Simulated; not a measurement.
All numbers below come from an electronic-structure code, DFT PBE, scalar-relativistic, plane waves, PAW. All cells share a 420 eV cutoff and Γ-centred k meshes spaced at most about 0.3 Å⁻¹ (about 0.25 or finer for metals, 2π included). No spin polarisation in the final relaxations.

Temperature and zero-point effects are left out.

Two relaxed structures of LuSb:

A.

```yaml
crystal:
  lattice:
    - [4.20276, 0.00000, 0.00000]
    - [-2.10138, 3.63969, 0.00000]
    - [0.00000, 0.00000, 3.82935]
  atoms:
    - { symbol: Lu, position: [0.66667, 0.33333, 0.00000] }
    - { symbol: Sb, position: [0.00000, 0.00000, 0.50000] }
```

B.

```yaml
crystal:
  lattice:
    - [3.92887, 0.00000, 0.00000]
    - [0.00000, 3.92887, 0.00000]
    - [0.00000, 0.00000, 3.33057]
  atoms:
    - { symbol: Lu, position: [0.00000, 0.00000, 0.00000] }
    - { symbol: Sb, position: [0.50000, 0.50000, 0.50000] }
```

Question: Which is lower in energy, and by how much?

Answer: A is lower, by 81 meV/atom. A has the tungsten carbide type, space group P-6m2 (No. 187), 29.3 Å³/atom and no gap on its mesh; B has the tetragonally distorted caesium chloride type, space group P4/mmm (No. 123), 25.7 Å³/atom and no gap. Counting Sb atoms around Lu (those within 1.25 times the shortest such distance or 1.15 times the sum of covalent radii), A has Lu 6 and B has Lu 8. The lower one is the more open, so pressure narrows the difference. In A, around Lu lie 6 Sb at 3.09 Å; Sb is surrounded by 6 Lu at 3.09 Å. In B, around Lu lie 8 Sb at 3.24 Å, 2 Lu at 3.33 Å and 4 Lu at 3.93 Å; Sb is surrounded by 8 Lu at 3.24 Å, 2 Sb at 3.33 Å and 4 Sb at 3.93 Å. Both come from invented guesses.

These runs have no spin–orbit coupling, which can matter for Sb. The zero gap of P-6m2 may come from the functional, which often closes small gaps, or the cell may be a true semimetal. Cells relaxed within their symmetry can be saddle points.

Time and hardware: of two of the runs behind this (PBE cell relaxation; inputs of 2 atoms), the shorter took 2.4 min of wall time and the longer 2.6 min, on one thread of Arm Neoverse V2. Launch command: `dft run input.yaml --threads 1 --pin off --max-ram 2560MiB --backend cpu --events-out ev --progress --plain --runs-dir out`. The hosts were shared, and the program was a development build.
